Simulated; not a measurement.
Run on InSb (zincblende type): DFT, PBE, PAW with the program's default frozen-core files, scalar-relativistic. This run: zincblende relaxed under pressure.

The start is a guessed cell of a prototype that needn't be stable.

Command: `dft run input.yaml --threads 1 --pin off --max-ram 3584MiB --backend cpu --events-out ev --progress --plain --runs-dir out` It took 30 s on 1 thread of Intel(R) Xeon(R) 6975P-C (Granite Rapids), on a shared host, peak memory 0.46 GiB.

```yaml
crystal:
  lattice:
    - [0.0, 2.813013599, 2.813013599]
    - [2.813013599, 0.0, 2.813013599]
    - [2.813013599, 2.813013599, 0.0]
  atoms:
    - { symbol: In, position: [0.0, 0.0, 0.0] }
    - { symbol: Sb, position: [0.25, 0.25, 0.25] }
kpoints:
  mp_grid: { grid: [12, 12, 12] }
scf:
  occupations: { method: fermi_dirac, width: 0.05 }
hamiltonian:
  xc: pbe
  pseudopotentials: { kind: paw }
output:
  forces: true
  stress: true
  eigenvalues: true
relax:
  f_tol: 0.005
  max_steps: 40
  cell: { p_target: 41.0, stress_tol: 0.03 }
```

Output:

```
Engine: dft
Pseudopotentials: kind: paw
Pseudopotential: In, paw, valence charge 13, recommended cutoff 420 eV (normal), In.paw
Pseudopotential: Sb, paw, valence charge 15, recommended cutoff 420 eV (normal), Sb.paw
Functional definition: PBE
  parameter kappa = 0.804
  parameter beta = 0.06672455060314922
  exchange = pbe_x(kappa = kappa, mu = beta*pi^2/3)
  correlation = pbe_c(beta = beta)
Crystal: 2 atoms, lattice volume = 44.519 Å³
Basis set: ecut = 420 eV, 893 PW (Γ), exchange–correlation on 54×54×54 points (8 copies of the dense FFT grid, shifted against one another)
Bands: 18, of which v1, the nominal top of the filled ones, is band 14 counted from 1 (13 counted from 0)
Symmetry: 24 space group operations
Space group: F-43m (ITA 216), of the structure as read, at distance tolerance 3.5e-5 Å
k-points: 72 of 1728 (time reversal used)
Non-local potential: In, projectors of the file, l = 0: 2, l = 1: 2, l = 2: 2, l = 3: 2
Non-local potential: Sb, projectors of the file, l = 0: 2, l = 1: 2, l = 2: 2, l = 3: 2
PAW form: soft (Blöchl's): semilocal exchange-correlation on the pseudo side does not see the compensation charge
PAW one-centre angular grid: In, 590 points (default); XC on 64 Gauss nodes
PAW one-centre angular grid: Sb, 590 points (default); XC on 64 Gauss nodes
Initial density: superposition of atomic densities (neutral atoms: chi_scale 0, normalization atom), corrected by the library's trained network
Initial wavefunctions: pseudopotential atomic-orbital guess
Functional: x = pbe(κ = 0.804, μ = 0.2195149727645171), c = pbe(β = 0.06672455060314922)
SCF iter   1: F=—  HF=-12079.296464 eV  |F-HF|=—  |Δ(HF+E_count)|=         —  Δρ=1.08e-3  dr2=4.71e-4  ethr=1.77e-3  ⟨swp⟩=6.1  Hψ=7247  notcnv=0
preconditioner: auto → none  [insulator: Δε(μ)=0.252 eV  Ē_g=16.235 eV  σ=0.050 eV  W_gap=0.84  n_scr=14 (ndim 8)  ℏωp=23.6 eV  f_vac=0.009  D(μ)=0.02/eV (n_scr^D=0)  ε∞_Penn≈3.1]
SCF iter   2: F=—  HF=-12079.296598 eV  |F-HF|=—  |Δ(HF+E_count)|=   1.34e-4  Δρ=7.89e-4  dr2=2.23e-4  ethr=1.68e-6  ⟨swp⟩=2.0  Hψ=2882  notcnv=0
SCF iter   3: F=—  HF=-12079.296606 eV  |F-HF|=—  |Δ(HF+E_count)|=   7.43e-6  Δρ=2.73e-4  dr2=2.82e-5  ethr=7.97e-7  ⟨swp⟩=2.0  Hψ=2304  notcnv=0
SCF iter   4: F=—  HF=-12079.296640 eV  |F-HF|=—  |Δ(HF+E_count)|=   3.43e-5  Δρ=1.62e-4  dr2=8.94e-6  ethr=1.01e-7  ⟨swp⟩=2.0  Hψ=2309  notcnv=0
SCF iter   5: F=—  HF=-12079.296636 eV  |F-HF|=—  |Δ(HF+E_count)|=   4.14e-6  Δρ=7.48e-5  dr2=1.96e-6  ethr=3.19e-8  ⟨swp⟩=2.0  Hψ=1656  notcnv=0
SCF iter   6: F=-12079.296635 eV  HF=-12079.296635 eV  |F-HF|=5.91e-8  |Δ(HF+E_count)|=   9.22e-7  Δρ=1.66e-5  dr2=7.23e-8  ethr=3.57e-10  ⟨swp⟩=4.0  Hψ=6054  notcnv=0
SCF 1 converged in 6 iterations: F = -12079.296635 eV  dr2 = 7.23e-8
  greatest PAW one-centre occupation: 0.996 electrons in one spin orbital (limit 2), on the Sb atom at site 1 (counted from 0), in its partial waves of l = 2
relax step   1: F+E_penalty+E_count = -12079.29663487 eV  Δ(F+E_penalty+E_count) = +0.000e0 eV  max|allowed force component| = 1.943e-16 eV/Å  Δτ_max = 0.0000 Å  P = +59.081 GPa  Ω = 44.519 Å³  (6 SCF iters, dr2 threshold 1.00e-7 eV, accepted)
Crystal: 2 atoms, lattice volume = 51.352 Å³
Basis set: ecut = 420 eV, 965 PW (Γ), exchange–correlation on 54×54×54 points (8 copies of the dense FFT grid, shifted against one another)
Initial density: handed on by an earlier stage of this run
Initial wavefunctions: those handed on with the density
iter 1 solved again at ethr=5.13e-5 eV; its pass at ethr=3.10e-3 eV (dr2=1.44e-2 eV) is discarded
SCF iter   1: F=—  HF=-12081.125445 eV  |F-HF|=—  |Δ(HF+E_count)|=         —  Δρ=5.29e-3  dr2=1.41e-2  ethr=5.13e-5  ⟨swp⟩=1.2  Hψ=9048  notcnv=0
preconditioner: auto → none  [insulator: Δε(μ)=0.701 eV  Ē_g=15.448 eV  σ=0.050 eV  W_gap=1.00  n_scr=14 (ndim 8)  ℏωp=22.0 eV  f_vac=0.057  D(μ)=0.00/eV (n_scr^D=0)  ε∞_Penn≈3.0]
SCF iter   2: F=—  HF=-12081.129031 eV  |F-HF|=—  |Δ(HF+E_count)|=   3.59e-3  Δρ=2.55e-3  dr2=2.59e-3  ethr=5.02e-5  ⟨swp⟩=2.0  Hψ=2008  notcnv=0
SCF iter   3: F=—  HF=-12081.131190 eV  |F-HF|=—  |Δ(HF+E_count)|=   2.16e-3  Δρ=9.14e-4  dr2=4.31e-4  ethr=9.25e-6  ⟨swp⟩=2.9  Hψ=2485  notcnv=0
SCF iter   4: F=—  HF=-12081.131343 eV  |F-HF|=—  |Δ(HF+E_count)|=   1.53e-4  Δρ=1.30e-4  dr2=5.44e-6  ethr=1.54e-6  ⟨swp⟩=2.0  Hψ=1947  notcnv=0
SCF iter   5: F=—  HF=-12081.131354 eV  |F-HF|=—  |Δ(HF+E_count)|=   1.05e-5  Δρ=1.65e-5  dr2=1.52e-7  ethr=7.14e-10  ⟨swp⟩=5.6  Hψ=6948  notcnv=0
SCF iter   6: F=-12081.131354 eV  HF=-12081.131354 eV  |F-HF|=2.86e-9  |Δ(HF+E_count)|=   1.57e-7  Δρ=4.28e-6  dr2=5.65e-9  ethr=5.44e-10  ⟨swp⟩=3.0  Hψ=5128  notcnv=0
SCF 2 converged in 6 iterations: F = -12081.131354 eV  dr2 = 5.65e-9
relax step   2: F+E_penalty+E_count = -12081.13135384 eV  Δ(F+E_penalty+E_count) = -1.835e0 eV  max|allowed force component| = 3.238e-17 eV/Å  Δτ_max = 0.0000 Å  P = +30.124 GPa  Ω = 51.352 Å³  energy of the carried Pulay correction = -2.631e-3 eV  (6 SCF iters, dr2 threshold 2.00e-7 eV, accepted)
Crystal: 2 atoms, lattice volume = 48.554 Å³
Basis set: ecut = 420 eV, 941 PW (Γ), exchange–correlation on 54×54×54 points (8 copies of the dense FFT grid, shifted against one another)
iter 1 solved again at ethr=6.25e-6 eV; its pass at ethr=3.10e-3 eV (dr2=1.75e-3 eV) is discarded
SCF iter   1: F=—  HF=-12080.524455 eV  |F-HF|=—  |Δ(HF+E_count)|=         —  Δρ=1.97e-3  dr2=1.80e-3  ethr=6.25e-6  ⟨swp⟩=2.0  Hψ=8697  notcnv=0
preconditioner: auto → none  [insulator: Δε(μ)=0.518 eV  Ē_g=15.682 eV  σ=0.050 eV  W_gap=0.99  n_scr=14 (ndim 8)  ℏωp=22.6 eV  f_vac=0.012  D(μ)=0.00/eV (n_scr^D=0)  ε∞_Penn≈3.1]
SCF iter   2: F=—  HF=-12080.524711 eV  |F-HF|=—  |Δ(HF+E_count)|=   2.56e-4  Δρ=9.42e-4  dr2=3.25e-4  ethr=6.25e-6  ⟨swp⟩=2.8  Hψ=1916  notcnv=0
SCF iter   3: F=—  HF=-12080.524916 eV  |F-HF|=—  |Δ(HF+E_count)|=   2.05e-4  Δρ=3.10e-4  dr2=4.75e-5  ethr=1.16e-6  ⟨swp⟩=2.8  Hψ=2174  notcnv=0
SCF iter   4: F=—  HF=-12080.524920 eV  |F-HF|=—  |Δ(HF+E_count)|=   4.10e-6  Δρ=5.36e-5  dr2=7.44e-7  ethr=1.70e-7  ⟨swp⟩=2.0  Hψ=1944  notcnv=0
[... lines left out ...]
SCF iter   1: F=—  HF=-12080.451930 eV  |F-HF|=—  |Δ(HF+E_count)|=         —  Δρ=1.21e-4  dr2=1.30e-6  ethr=5.56e-7  ⟨swp⟩=2.7  Hψ=10083  notcnv=0
preconditioner: auto → none  [insulator: Δε(μ)=0.503 eV  Ē_g=15.736 eV  σ=0.050 eV  W_gap=0.99  n_scr=14 (ndim 8)  ℏωp=22.7 eV  f_vac=0.020  D(μ)=0.00/eV (n_scr^D=0)  ε∞_Penn≈3.1]
SCF iter   2: F=—  HF=-12080.451931 eV  |F-HF|=—  |Δ(HF+E_count)|=   6.73e-7  Δρ=5.25e-5  dr2=2.64e-7  ethr=4.65e-9  ⟨swp⟩=2.0  Hψ=1940  notcnv=0
SCF iter   3: F=—  HF=-12080.451931 eV  |F-HF|=—  |Δ(HF+E_count)|=   5.09e-7  Δρ=1.60e-5  dr2=2.76e-8  ethr=9.42e-10  ⟨swp⟩=2.1  Hψ=1621  notcnv=0
SCF iter   4: F=—  HF=-12080.451931 eV  |F-HF|=—  |Δ(HF+E_count)|=   4.61e-8  Δρ=2.07e-6  dr2=8.77e-10  ethr=9.85e-11  ⟨swp⟩=2.0  Hψ=1946  notcnv=0
SCF iter   5: F=—  HF=-12080.451931 eV  |F-HF|=—  |Δ(HF+E_count)|=  7.46e-10  Δρ=5.44e-7  dr2=5.59e-11  ethr=3.13e-12  ⟨swp⟩=2.0  Hψ=2306  notcnv=0
SCF iter   6: F=-12080.451931 eV  HF=-12080.451931 eV  |F-HF|=3.64e-12  |Δ(HF+E_count)|=  4.37e-11  Δρ=1.12e-7  dr2=2.05e-12  ethr=1.00e-12  ⟨swp⟩=6.4  Hψ=6039  notcnv=0
SCF 6 converged in 6 iterations: F = -12080.451931 eV  dr2 = 2.05e-12
relax step   6: F+E_penalty+E_count = -12080.45193137 eV  Δ(F+E_penalty+E_count) = -1.327e-3 eV  max|allowed force component| = 3.238e-17 eV/Å  Δτ_max = 0.0000 Å  P = +40.986 GPa  Ω = 48.258 Å³  stress off target by 1.38e-2 GPa  SCF on the basis re-selected at this cell (its energy is not comparable with the rows above)  (6 SCF iters)
basis re-selected at this cell: Δ(F+E_penalty+E_count) = -1.327e-3 eV, ΔP = -0.015 GPa vs the last step (what re-selecting the basis moved, of the pressure what is left beyond the Pulay correction that the steps carried, after the strain that the cell walked since its last selection, with what the two solves' SCF thresholds leave and, on support functions, any second-order correction that the steps lacked; it is no measure of the basis error at this ecutwfc). The dense FFT grid was sized anew with the basis: this SCF ran on 30×30×30 points, the steps before it on 27×27×27, so part of this shift can come from that change (see relax.cell in the input reference). This SCF's stress stands 1.38e-2 GPa from its target on what of the cell is left free (relax.cell.stress_tol is 3.00e-2 GPa) and its largest allowed force component is 3.24e-17 eV/Å (relax.f_tol is 5.00e-3 eV/Å): within both
SCF converged after 6 iterations
Free energy (F): -12080.451931 eV
Harris-Foulkes:  -12080.451931 eV  (|F-HF|=3.64e-12)
Internal energy: -12080.451903 eV  (E = F + TS)
E sigma→0 (E₀):  -12080.451917 eV
Entropy (-TS):   -0.000028 eV (-0.014 meV/atom)
Fermi energy:    13.013002 eV
--- Per-component energies (eV) ---
  E_band       = -142.727443
  E_kinetic    = 463.631792
  E_local      = -2754.877115  (includes V_loc(G=0)·N_el)
  E_nonlocal   = 731.988275
  E_hartree    = 1210.699112
  E_xc         = -359.285541
  E_vxc        = -203.117208  (∫ρ·V_xc dr)
  E_paw        = -8732.546435  (= ΣΔE_a)
  E_vpaw       = -801.751419  (= ΣTr[D̂ρ^β])
  E_aug_tail   = 0.000025  (compensation charges beyond the density's cutoff)
  E_ewald      = -2640.062016
  E_smearing   = -0.000028  (= −TS)
  E_closure    = 0.000000  (closes the sum)
  Σ components = -12080.451931   (vs F -12080.451931, Δ=0.00e0)
--- Forces (eV/Å), atoms counted from 1 ---
  atom   1  In     0.00000000    -0.00000000    -0.00000000
  atom   2  Sb    -0.00000000     0.00000000     0.00000000
  max |Σ_I F_I| component: 2.78e-17 eV/Å
--- Stress (GPa, compression-positive) ---
       40.986226       0.000000      -0.000000
        0.000000      40.986226       0.000000
       -0.000000       0.000000      40.986226
  P = ⅓ Tr σ = 40.9862 GPa (409.862 kbar)
--- Band table (eV; the first three rows and the last of 72) ---
  k-point 0: bands = ["-16.7750", "-16.7750", "-16.7750", "-16.7187", "-16.7187", "-3.1163", "-3.1163", "-3.1163", "-2.8785", "-2.8785", "-0.7645", "12.7833", "12.7833", "12.7833", "14.6222", "15.5353", "15.5353", "15.5353"]
  k-point 1: bands = ["-16.7751", "-16.7748", "-16.7748", "-16.7185", "-16.7185", "-3.1308", "-3.1113", "-3.1113", "-2.8794", "-2.8794", "-0.6609", "11.6705", "12.5865", "12.5865", "14.8832", "15.7737", "15.7737", "16.0851"]
  k-point 2: bands = ["-16.7754", "-16.7742", "-16.7742", "-16.7178", "-16.7178", "-3.1680", "-3.0982", "-3.0982", "-2.8815", "-2.8815", "-0.3577", "9.9332", "12.1663", "12.1663", "14.6512", "16.2497", "16.2497", "17.3845"]
  k-point 71: bands = ["-16.7771", "-16.7737", "-16.7678", "-16.7173", "-16.7113", "-3.3456", "-3.0052", "-2.9986", "-2.9054", "-2.8917", "2.9398", "5.2323", "8.1048", "8.1928", "16.7052", "17.3612", "17.5900", "17.6104"]
--- Relaxed structure (5 steps of the walk, 5 accepted, 1 SCFs on fresh bases) ---
  F+E_penalty+E_count = -12080.45193137 eV   max|allowed force component| = 3.238e-17 eV/Å   (the final SCF, on the basis selected at the relaxed cell)
  cell:  # Å, volume = 48.2584 Å³
    - [-3.6242133513305776e-33, 2.8896664538218966, 2.8896664538218966]
    - [2.8896664538218966, 2.6190147254336156e-32, 2.8896664538218966]
    - [2.8896664538218966, 2.8896664538218966, 2.0731729962950342e-32]
  atoms:
    - { symbol: In, position: [-3.75416452500532e-33, 3.3947232406963e-33, 3.269204062048706e-33] }
    - { symbol: Sb, position: [0.24999999999999997, 0.24999999999999997, 0.24999999999999997] }
```

Next run (wurtzite relaxed under pressure), as changes to the input before:

```diff
   lattice:
-    - [0.0, 2.813013599, 2.813013599]
-    - [2.813013599, 0.0, 2.813013599]
-    - [2.813013599, 2.813013599, 0.0]
+    - [3.9806355454, 0.0, 0.0]
+    - [-1.9903177727, 3.4473315056, 0.0]
+    - [0.0, 0.0, 6.488435939]
   atoms:
-    - { symbol: In, position: [0.0, 0.0, 0.0] }
-    - { symbol: Sb, position: [0.25, 0.25, 0.25] }
+    - { symbol: In, position: [0.3333333333, 0.6666666667, 0.0] }
+    - { symbol: In, position: [0.6666666667, 0.3333333333, 0.5] }
+    - { symbol: Sb, position: [0.3333333333, 0.6666666667, 0.376] }
+    - { symbol: Sb, position: [0.6666666667, 0.3333333333, 0.876] }
 kpoints:
-  mp_grid: { grid: [12, 12, 12] }
+  mp_grid: { grid: [9, 9, 5] }
 scf:
```

Results part of the output:

```
basis re-selected at this cell: Δ(F+E_penalty+E_count) = +1.793e-4 eV, ΔP = -0.000 GPa vs the last step (what re-selecting the basis moved, of the pressure what is left beyond the Pulay correction that the steps carried, after the strain that the cell walked since its last selection, with what the two solves' SCF thresholds leave and, on support functions, any second-order correction that the steps lacked; it is no measure of the basis error at this ecutwfc). The dense FFT grid was sized anew with the basis: this SCF ran on 27×27×50 points, the steps before it on 27×27×48, so part of this shift can come from that change (see relax.cell in the input reference). This SCF's stress stands 2.61e-3 GPa from its target on what of the cell is left free (relax.cell.stress_tol is 3.00e-2 GPa) and its largest allowed force component is 2.67e-4 eV/Å (relax.f_tol is 5.00e-3 eV/Å): within both
SCF converged after 5 iterations
Free energy (F): -24160.568670 eV
Harris-Foulkes:  -24160.568670 eV  (|F-HF|=7.28e-12)
Internal energy: -24160.565290 eV  (E = F + TS)
E sigma→0 (E₀):  -24160.566980 eV
Entropy (-TS):   -0.003380 eV (-0.845 meV/atom)
Fermi energy:    13.322206 eV
--- Per-component energies (eV) ---
  E_band       = -273.095666
  E_kinetic    = 926.947675
  E_local      = -5431.775178  (includes V_loc(G=0)·N_el)
  E_nonlocal   = 1463.972051
  E_hartree    = 2388.577637
  E_xc         = -718.354320
  E_vxc        = -405.968489  (∫ρ·V_xc dr)
  E_paw        = -17465.073054  (= ΣΔE_a)
[... lines left out ...]
  P = ⅓ Tr σ = 41.0002 GPa (410.002 kbar)
--- Band table (eV; the first three rows and the last of 36) ---
  k-point 0: bands = ["-16.5959", "-16.5877", "-16.5576", "-16.5576", "-16.5535", "-16.5535", "-16.4819", "-16.4819", "-16.4779", "-16.4779", "-3.0310", "-2.9984", "-2.8790", "-2.8790", "-2.8115", "-2.8115", "-2.6879", "-2.6879", "-2.6869", "-2.6869", "-0.5844", "1.4008", "4.6175", "11.6089", "12.0729", "12.0729", "13.6972", "13.6972", "13.7455", "15.4910", "16.2157", "16.2157", "16.7191", "18.1432"]
  k-point 1: bands = ["-16.5951", "-16.5884", "-16.5572", "-16.5572", "-16.5539", "-16.5539", "-16.4815", "-16.4815", "-16.4783", "-16.4783", "-3.0276", "-3.0011", "-2.8733", "-2.8733", "-2.8190", "-2.8190", "-2.6872", "-2.6872", "-2.6860", "-2.6860", "-0.4673", "1.0529", "5.2107", "10.2209", "12.1851", "12.1851", "13.4629", "13.4629", "15.2491", "15.5656", "16.4262", "16.4262", "16.5208", "17.9137"]
  k-point 2: bands = ["-16.5930", "-16.5905", "-16.5562", "-16.5562", "-16.5549", "-16.5549", "-16.4806", "-16.4806", "-16.4793", "-16.4793", "-3.0188", "-3.0086", "-2.8578", "-2.8578", "-2.8372", "-2.8372", "-2.6857", "-2.6857", "-2.6851", "-2.6851", "-0.1220", "0.4213", "6.5714", "8.3038", "12.5051", "12.5051", "12.9753", "12.9753", "15.7857", "16.1311", "16.8874", "16.8874", "17.4204", "17.4204"]
  k-point 35: bands = ["-16.5836", "-16.5836", "-16.5552", "-16.5549", "-16.5549", "-16.5549", "-16.4723", "-16.4721", "-16.4704", "-16.4704", "-3.1400", "-3.1400", "-2.8610", "-2.8341", "-2.8341", "-2.8231", "-2.6942", "-2.6942", "-2.6742", "-2.6737", "2.9626", "2.9626", "5.6722", "5.6722", "7.8135", "8.3676", "9.8568", "9.8568", "14.3678", "14.3678", "14.8874", "16.4664", "20.0373", "20.0373"]
--- Relaxed structure (13 steps of the walk, 12 accepted, 2 SCFs on fresh bases) ---
  F+E_penalty+E_count = -24160.56867019 eV   max|allowed force component| = 2.670e-4 eV/Å   (the final SCF, on the basis selected at the relaxed cell)
  cell:  # Å, volume = 95.1369 Å³
    - [3.905065976998143, 2.796635828320573e-18, -3.433716240757709e-33]
    - [-1.9525329884990714, 3.38188633953469, -2.3856837127018213e-32]
    - [-5.5969574723714226e-33, -4.813383426239423e-32, 7.203802921543848]
  atoms:
    - { symbol: In, position: [0.3333333333333332, 0.6666666666666664, 0.015923124230698076] }
    - { symbol: In, position: [0.6666666666666665, 0.3333333333333332, 0.515923124230698] }
    - { symbol: Sb, position: [0.3333333333333332, 0.6666666666666664, 0.36007687576930186] }
    - { symbol: Sb, position: [0.6666666666666665, 0.3333333333333332, 0.8600768757693017] }
```

Next run (NiAs relaxed under pressure), as changes to the input before:

```diff
   lattice:
-    - [3.9806355454, 0.0, 0.0]
-    - [-1.9903177727, 3.4473315056, 0.0]
-    - [0.0, 0.0, 6.488435939]
+    - [3.9292311606, 0.0, 0.0]
+    - [-1.9646155803, 3.4028140024, 0.0]
+    - [0.0, 0.0, 6.0903082989]
   atoms:
-    - { symbol: In, position: [0.3333333333, 0.6666666667, 0.0] }
-    - { symbol: In, position: [0.6666666667, 0.3333333333, 0.5] }
-    - { symbol: Sb, position: [0.3333333333, 0.6666666667, 0.376] }
-    - { symbol: Sb, position: [0.6666666667, 0.3333333333, 0.876] }
+    - { symbol: In, position: [0.0, 0.0, 0.0] }
+    - { symbol: In, position: [0.0, 0.0, 0.5] }
+    - { symbol: Sb, position: [0.3333333333, 0.6666666667, 0.25] }
+    - { symbol: Sb, position: [0.6666666667, 0.3333333333, 0.75] }
 kpoints:
-  mp_grid: { grid: [9, 9, 5] }
+  mp_grid: { grid: [10, 10, 6] }
 scf:
```

Results part of the output:

```
basis re-selected at this cell: Δ(F+E_penalty+E_count) = -8.566e-5 eV, ΔP = -0.003 GPa vs the last step (what re-selecting the basis moved, of the pressure what is left beyond the Pulay correction that the steps carried, after the strain that the cell walked since its last selection, with what the two solves' SCF thresholds leave and, on support functions, any second-order correction that the steps lacked; it is no measure of the basis error at this ecutwfc). This SCF's stress stands 6.03e-3 GPa from its target on what of the cell is left free (relax.cell.stress_tol is 3.00e-2 GPa) and its largest allowed force component is 7.40e-17 eV/Å (relax.f_tol is 5.00e-3 eV/Å): within both
SCF converged after 5 iterations
Free energy (F): -24161.143116 eV
Harris-Foulkes:  -24161.143116 eV  (|F-HF|=1.09e-11)
Internal energy: -24161.133831 eV  (E = F + TS)
E sigma→0 (E₀):  -24161.138474 eV
Entropy (-TS):   -0.009285 eV (-2.321 meV/atom)
Fermi energy:    15.819213 eV
--- Per-component energies (eV) ---
  E_band       = -98.164779
  E_kinetic    = 923.026450
  E_local      = -4380.881113  (includes V_loc(G=0)·N_el)
  E_nonlocal   = 1461.680918
  E_hartree    = 1949.796024
  E_xc         = -719.446873
  E_vxc        = -407.144328  (∫ρ·V_xc dr)
  E_paw        = -17459.958779  (= ΣΔE_a)
  E_vpaw       = -1594.438848  (= ΣTr[D̂ρ^β])
  E_aug_tail   = 0.000049  (compensation charges beyond the density's cutoff)
  E_ewald      = -5935.350507
  E_smearing   = -0.009285  (= −TS)
[... lines left out ...]
--- Stress (GPa, compression-positive) ---
       40.993968      -0.000000       0.000000
       -0.000000      40.993968       0.000000
        0.000000       0.000000      41.004241
  P = ⅓ Tr σ = 40.9974 GPa (409.974 kbar)
--- Band table (eV; the first three rows and the last of 56) ---
  k-point 0: bands = ["-13.5869", "-13.5781", "-13.5780", "-13.5780", "-13.5675", "-13.5675", "-13.5563", "-13.5563", "-13.5531", "-13.5531", "0.3644", "0.4614", "0.4614", "0.5434", "0.5434", "0.5647", "0.6195", "0.6195", "0.6469", "0.6469", "1.7454", "3.6633", "6.0243", "12.5246", "15.5435", "17.1633", "17.1633", "18.0463", "18.0463", "20.8511", "21.5176", "21.5176", "21.8920", "21.8920"]
  k-point 1: bands = ["-13.5863", "-13.5787", "-13.5773", "-13.5773", "-13.5682", "-13.5682", "-13.5561", "-13.5561", "-13.5533", "-13.5533", "0.3821", "0.4672", "0.4672", "0.5383", "0.5383", "0.5546", "0.6211", "0.6211", "0.6446", "0.6446", "1.8121", "3.3748", "6.4768", "11.6707", "16.5255", "17.2200", "17.2200", "17.9867", "17.9867", "20.9059", "21.4886", "21.4886", "21.7597", "21.7597"]
  k-point 2: bands = ["-13.5847", "-13.5803", "-13.5754", "-13.5754", "-13.5702", "-13.5702", "-13.5555", "-13.5555", "-13.5539", "-13.5539", "0.4267", "0.4827", "0.4827", "0.5239", "0.5239", "0.5252", "0.6254", "0.6254", "0.6388", "0.6388", "2.0170", "2.8455", "7.4957", "10.2156", "17.3770", "17.3770", "17.8222", "17.8222", "18.3531", "21.0548", "21.4371", "21.4371", "21.5488", "21.5488"]
  k-point 55: bands = ["-13.5904", "-13.5904", "-13.5861", "-13.5861", "-13.5546", "-13.5546", "-13.5362", "-13.5362", "-13.5214", "-13.5214", "0.2858", "0.2858", "0.4179", "0.4179", "0.6098", "0.6098", "0.6202", "0.6202", "0.6786", "0.6786", "6.4463", "6.4463", "8.9214", "8.9214", "10.5025", "10.5025", "13.8540", "13.8540", "15.4029", "15.4029", "16.7776", "16.7776", "24.6304", "24.6304"]
--- Relaxed structure (12 steps of the walk, 12 accepted, 2 SCFs on fresh bases) ---
  F+E_penalty+E_count = -24161.14311631 eV   max|allowed force component| = 7.401e-17 eV/Å   (the final SCF, on the basis selected at the relaxed cell)
  cell:  # Å, volume = 80.1602 Å³
    - [3.5309122721743185, 0.0, 0.0]
    - [-1.7654561360871592, 3.0578597262371936, 0.0]
    - [0.0, 0.0, 7.42428146438521]
  atoms:
    - { symbol: In, position: [-1.3715518025703898e-33, -4.3321908115898695e-34, -5.797525168549613e-35] }
    - { symbol: In, position: [-1.2759952032206605e-33, -4.46336882714877e-34, 0.5000000000000001] }
    - { symbol: Sb, position: [0.3333333333333334, 0.666666666666667, 0.25000000000000006] }
    - { symbol: Sb, position: [0.6666666666666669, 0.3333333333333334, 0.7500000000000002] }
```

Spin–orbit coupling is left out, which matters for the heavy atoms.
